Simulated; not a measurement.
Level of theory: DFT PBE, scalar-relativistic, plane waves, PAW. Settings: cutoff 420 eV, Γ-centred meshes spaced at most about 0.3 Å⁻¹, and about 0.25 Å⁻¹ or finer for metals (2π included), Gaussian smearing. Spin is collinear in cells that carry moments; the others ran without spin or lost their moments.

Temperature and zero-point effects are left out.

Two forms of Mg₅NiS₆ were relaxed alike.

A. (parallel moments up to 1.3 μB)

```yaml
crystal:
  lattice:
    - [6.28623, 0.00000, 0.00000]
    - [-3.14311, 5.44403, 0.00000]
    - [0.00000, 0.00000, 6.08412]
  atoms:
    - { symbol: Mg, position: [0.33333, 0.66667, 0.00000] }
    - { symbol: Mg, position: [0.00000, 0.00000, 0.00000] }
    - { symbol: Mg, position: [0.66667, 0.33333, 0.00000] }
    - { symbol: Mg, position: [0.33333, 0.66667, 0.50000] }
    - { symbol: Mg, position: [0.66667, 0.33333, 0.50000] }
    - { symbol: Ni, position: [0.00000, 0.00000, 0.50000] }
    - { symbol: S, position: [0.32638, 0.00000, 0.25665] }
    - { symbol: S, position: [0.00000, 0.32638, 0.25665] }
    - { symbol: S, position: [0.67362, 0.67362, 0.25665] }
    - { symbol: S, position: [0.67362, 0.00000, 0.74335] }
    - { symbol: S, position: [0.32638, 0.32638, 0.74335] }
    - { symbol: S, position: [0.00000, 0.67362, 0.74335] }
```

B. (no moments)

```yaml
crystal:
  lattice:
    - [3.65730, 0.00000, 0.00000]
    - [0.00000, 3.65730, 0.00000]
    - [0.00000, 0.00000, 15.34856]
  atoms:
    - { symbol: Mg, position: [0.00000, 0.00000, 0.65932] }
    - { symbol: Mg, position: [0.50000, 0.50000, 0.82766] }
    - { symbol: Mg, position: [0.00000, 0.00000, 0.00000] }
    - { symbol: Mg, position: [0.50000, 0.50000, 0.17234] }
    - { symbol: Mg, position: [0.00000, 0.00000, 0.34068] }
    - { symbol: Ni, position: [0.50000, 0.50000, 0.50000] }
    - { symbol: S, position: [0.00000, 0.00000, 0.82893] }
    - { symbol: S, position: [0.50000, 0.50000, 0.00000] }
    - { symbol: S, position: [0.00000, 0.00000, 0.17107] }
    - { symbol: S, position: [0.50000, 0.50000, 0.34664] }
    - { symbol: S, position: [0.00000, 0.00000, 0.50000] }
    - { symbol: S, position: [0.50000, 0.50000, 0.65336] }
```

Problem. Which would you expect to be lower, and how large is the difference?

Solution. B is lower, by 22 meV/atom. A has Mg and Ni ordered on nickel arsenide sites, space group P-31m (No. 162), 17.4 Å³/atom and a gap of 0.60 eV on its mesh; B has Mg and Ni ordered on rock salt sites, space group P4/mmm (No. 123), 17.1 Å³/atom and no gap. Counting S atoms around Mg and Ni (those within 1.25 times the shortest such distance or 1.15 times the sum of covalent radii, 1.27 where that leaves under three; a plus sign parts nearer from farther groups), A has Mg 6, Ni 6 and B has Mg 6, Ni 2+4. Their magnetic states differ too. Both come from invented guesses. Shaken at random and relaxed again, A came back. Shaken at random and relaxed again, B came back.

For metals, differences of a few meV/atom aren't resolved. Kohn–Sham gaps at this level usually fall short of measured ones. No Hubbard U is applied to the 3d shell of Ni. The magnetic state reached may not be the lowest. Some types were kept out of the candidates beforehand, so the set may lack a known form.
